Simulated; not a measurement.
The guess for BiO₅ was made by a generator: random cell by space group and Wyckoff sites (Fmmm, No. 69). The dimensions are guesses.

```cif
data_structure
_symmetry_space_group_name_H-M 'Fmmm'
_symmetry_Int_Tables_number 69
_cell_length_a 5.5402
_cell_length_b 7.4099
_cell_length_c 9.0454
_cell_angle_alpha 90.000
_cell_angle_beta 90.000
_cell_angle_gamma 90.000
_cell_volume 371.33
loop_
_atom_site_label
_atom_site_type_symbol
_atom_site_symmetry_multiplicity
_atom_site_Wyckoff_symbol
_atom_site_fract_x
_atom_site_fract_y
_atom_site_fract_z
_atom_site_occupancy
Bi1 Bi 4 b 0.50000 0.00000 0.00000 1
O1 O 16 m 0.00000 0.26871 0.43270 1
O2 O 4 a 0.00000 0.00000 0.00000 1
```

Theory: DFT PBE, scalar-relativistic, plane waves, PAW. Cutoff 420 eV, Gaussian smearing, Γ-centred meshes. Cell and atoms relax first on a coarse mesh, the cell is then made exact in the group found at 0.06 to 0.08 Å, and last on a converged mesh; the steps can't lower the symmetry of their start. No spin polarisation.

A guess keeps its type if space group and coordination stay and the shape of the cell changes little (axis ratios within about 15 %, angles within 6°); the volume may change.

Q: Does this structure survive the relaxation?

A: It doesn't keep its type. The symmetry stays Fmmm (No. 69). The volume per atom grows by 12.5 %, from 15.5 to 17.4 Å³. The shortest distance goes from 1.22 Å (O–O) to 1.28 Å (O–O). Counting neighbours within 15 % of an atom's shortest distance, the start has Bi 4, O 1/4 and the end Bi 2, O 1/2. In detail, at the end Bi has 2 O at 2.14 Å and 4 O at 2.53 Å; O on a site of symmetry m has 1 O at 1.28 Å, 2 O at 2.35 Å and 1 Bi at 2.53 Å; O on a site of symmetry mmm has 2 Bi at 2.14 Å.

```yaml
crystal:
  lattice:
    - [0.00000, 4.16380, 5.85225]
    - [2.14220, 0.00000, 5.85225]
    - [2.14220, 4.16380, 0.00000]
  atoms:
    - { symbol: Bi, position: [0.50000, 0.50000, 0.50000] }
    - { symbol: O, position: [0.36824, 0.21440, 0.78560] }
    - { symbol: O, position: [0.21440, 0.36824, 0.63176] }
    - { symbol: O, position: [0.63176, 0.78560, 0.21440] }
    - { symbol: O, position: [0.78560, 0.63176, 0.36824] }
    - { symbol: O, position: [0.00000, 0.00000, 0.00000] }
```

Energies over the elements count from the elements' standard structures at the same level (O₂ as a molecule), with no fitted energy shifts.

Q: At what energy does it end?

A: −0.09 eV/atom.

The last run used an 8×8×8 mesh for its 6-atom cell and Gaussian smearing of 0.10 eV. No dispersion correction is applied, so the spacing and binding between layers, chains or molecules are poorly described. Spin–orbit coupling, which can matter for Bi, is left out. An odd number of electrons in the primitive cell allows no gap without spin; a larger cell or a magnetic state could open one. A structure relaxed within its symmetry needn't be a true minimum. Another cell of the same search, in P4/nmm, lies 133 meV/atom lower, so this cell isn't the stable form at this level.

In counts of neighbours, a slash parts the counts of unlike sites.

Time and hardware: 4 of the runs behind this (inputs of 6 to 12 atoms; 1 unconverged or failed) lasted 76 s to 7.1 min of wall time each, on one thread of AMD EPYC 7R43 (Zen 3). Launch command: `dft run input.yaml --threads 1 --pin off --max-ram 2560MiB --backend cpu --events-out ev --progress --plain --runs-dir out`. The hosts were shared with other jobs. The program was a development build.
